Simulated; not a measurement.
Theory: DFT PBE, scalar-relativistic, plane waves, PAW. All cells share a 420 eV cutoff and Γ-centred k meshes spaced at most about 0.3 Å⁻¹ (about 0.25 or finer for metals, 2π included). Spin is collinear in cells that carry moments; the others ran without spin or lost their moments.

These are static total energies at zero pressure.

Question: Which of these relaxed structures of Ti4Pb is the lowest in energy?
A.
(no moments)
```cif
data_structure
_symmetry_space_group_name_H-M 'P-3m1'
_symmetry_Int_Tables_number 164
_cell_length_a 3.1107
_cell_length_b 3.1107
_cell_length_c 11.5603
_cell_angle_alpha 90.000
_cell_angle_beta 90.000
_cell_angle_gamma 120.000
_cell_volume 96.87
loop_
_atom_site_label
_atom_site_type_symbol
_atom_site_symmetry_multiplicity
_atom_site_Wyckoff_symbol
_atom_site_fract_x
_atom_site_fract_y
_atom_site_fract_z
_atom_site_occupancy
Ti1 Ti 2 d 0.33333 0.66667 0.78480 1
Ti2 Ti 2 d 0.33333 0.66667 0.40157 1
Pb1 Pb 1 a 0.00000 0.00000 0.00000 1
```

B.
(no moments)
```cif
data_structure
_symmetry_space_group_name_H-M 'C2/m'
_symmetry_Int_Tables_number 12
_cell_length_a 4.8979
_cell_length_b 3.5974
_cell_length_c 11.0125
_cell_angle_alpha 90.000
_cell_angle_beta 96.991
_cell_angle_gamma 90.000
_cell_volume 192.59
loop_
_atom_site_label
_atom_site_type_symbol
_atom_site_symmetry_multiplicity
_atom_site_Wyckoff_symbol
_atom_site_fract_x
_atom_site_fract_y
_atom_site_fract_z
_atom_site_occupancy
Ti1 Ti 4 i 0.86857 0.50000 0.27990 1
Ti2 Ti 4 i 0.77262 0.50000 0.90526 1
Pb1 Pb 2 c 0.00000 0.00000 0.50000 1
```

C.
(no moments)
```cif
data_structure
_symmetry_space_group_name_H-M 'Pm-3m'
_symmetry_Int_Tables_number 221
_cell_length_a 4.7075
_cell_length_b 4.7075
_cell_length_c 4.7075
_cell_angle_alpha 90.000
_cell_angle_beta 90.000
_cell_angle_gamma 90.000
_cell_volume 104.32
loop_
_atom_site_label
_atom_site_type_symbol
_atom_site_symmetry_multiplicity
_atom_site_Wyckoff_symbol
_atom_site_fract_x
_atom_site_fract_y
_atom_site_fract_z
_atom_site_occupancy
Ti1 Ti 1 a 0.00000 0.00000 0.00000 1
Ti2 Ti 3 d 0.50000 0.00000 0.00000 1
Pb1 Pb 1 b 0.50000 0.50000 0.50000 1
```

D.
(parallel moments up to 0.7 μB)
```cif
data_structure
_symmetry_space_group_name_H-M 'Im-3m'
_symmetry_Int_Tables_number 229
_cell_length_a 6.2653
_cell_length_b 6.2653
_cell_length_c 6.2653
_cell_angle_alpha 90.000
_cell_angle_beta 90.000
_cell_angle_gamma 90.000
_cell_volume 245.94
loop_
_atom_site_label
_atom_site_type_symbol
_atom_site_symmetry_multiplicity
_atom_site_Wyckoff_symbol
_atom_site_fract_x
_atom_site_fract_y
_atom_site_fract_z
_atom_site_occupancy
Ti1 Ti 8 c 0.25000 0.75000 0.25000 1
Pb1 Pb 2 a 0.00000 0.00000 0.00000 1
```

Answer: B. The next of these, A, lies 29 meV/atom higher. Forms: B C2/m; A P-3m1; C Pm-3m; D Im-3m. Counting all near atoms (those within 1.25 times the shortest distance at each site; a plus sign parts nearer from farther groups; a slash parts the counts of unlike sites): B has Ti 10, Pb 10+4; A has Ti 12, Pb 12; C has Ti 2/6, Pb 12+8; D has Ti 2+6, Pb 8. Origin: A, C and D, invented; B, invented, then shaken at random and relaxed again. Shaken at random and relaxed again, A falls into B, 29 meV/atom lower, so it is a saddle point or a shallow minimum. Even the lowest of the cells shown lies +0.08 eV/atom against the elements.

The k mesh leaves some 4 meV/atom of noise in the energy of each metallic cell. Spin–orbit coupling, which can matter for Pb, is left out. The magnetic state reached may not be the lowest. Cells without such a test can be saddle points. Some candidate types were left out of the draw beforehand, so a known form may be missing.
